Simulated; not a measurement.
## Forms of Be₃ZnTe₄: one energy to predict

All numbers below come from DFT PBE, scalar-relativistic, plane waves, PAW. All cells share a 420 eV cutoff and Γ-centred k meshes spaced about 0.3 Å⁻¹ or finer (0.25 for metals, 2π included). No spin polarisation.

These are static total energies at zero pressure. Rows are sorted by volume; energies count from the lowest form computed. Coordination counts Te atoms around Be and Zn (those within 1.25 times the shortest such distance or 1.15 times the sum of covalent radii).

| row | form | source | atoms | coordination | V (Å³/atom) | gap on mesh (eV) | ΔE (meV/atom) |
| --- | --- | --- | --- | --- | --- | --- | --- |
| 1 | Pmn2_1 | invented | 16 | Be 4, Zn 4 | 24.2 | 1.81 | 2 |
| 2 | I-42m | invented | 8 | Be 4, Zn 4 | 24.3 | 2.02 | 0 |
| 3 | P-4m2 | invented | 8 | Be 4, Zn 4 | 24.3 | 1.96 | 5 |
| 4 | P-43m | invented | 8 | Be 4, Zn 4 | 24.3 | 1.87 | 8 |
| 5 | R3m | invented | 8 | Be 4, Zn 4 | 24.4 | 1.77 | 13 |
| 6 | Amm2 | invented | 8 | Be 4, Zn 4 | 24.4 | 1.84 | ? |

The cell of row 6:

Space group Amm2 (No. 38). a = 4.092 Å, b = 8.199 Å, c = 11.620 Å, α = 90.00°, β = 90.00°, γ = 90.00°
```tsv
atom	site	symmetry	x	y	z
Be	2a	mm2	0.0000	0.5000	0.5001
Be	4e	m..	0.5000	0.7501	0.2498
Zn	2a	mm2	0.0000	0.5000	0.0013
Te	2b	mm2	0.5000	0.5000	0.8633
Te	4d	m..	0.0000	0.2391	0.1303
Te	2b	mm2	0.5000	0.5000	0.3750
```

Question: Estimate the missing energy, and say where the row ranks.

Answer: 12 meV/atom, which puts it level, within the accuracy, with row 4 and level, within the accuracy, with row 5. Counting Te atoms around Be and Zn, row 6 and the lowest form (row 2) both have Be 4, Zn 4.

An observed structure of this formula, if there is one, may be missing.

These runs have no spin–orbit coupling, which can matter for Te. Kohn–Sham gaps at this level usually fall short of measured ones. The missing spin–orbit coupling can work the other way here. Cells relaxed within their symmetry can be saddle points. Some types were kept out of the candidates beforehand, so the set may lack a known form.

Wall times, where recorded: PBE cell relaxation (12 runs, 8 to 16 atoms), 8.7 s to 5.5 min each on one thread; PBE phonon run, 13 min on 3 threads. They ran on Intel Xeon 6975P-C (Granite Rapids). Launch command of the longest: `dft run input.yaml --threads 3 --pin off --max-ram 7680MiB --backend cpu --events-out ev --progress --plain --runs-dir out`. The times give a sense of scale, and aren't a controlled comparison. The hosts were shared, so the times are rough. The program was a development build.
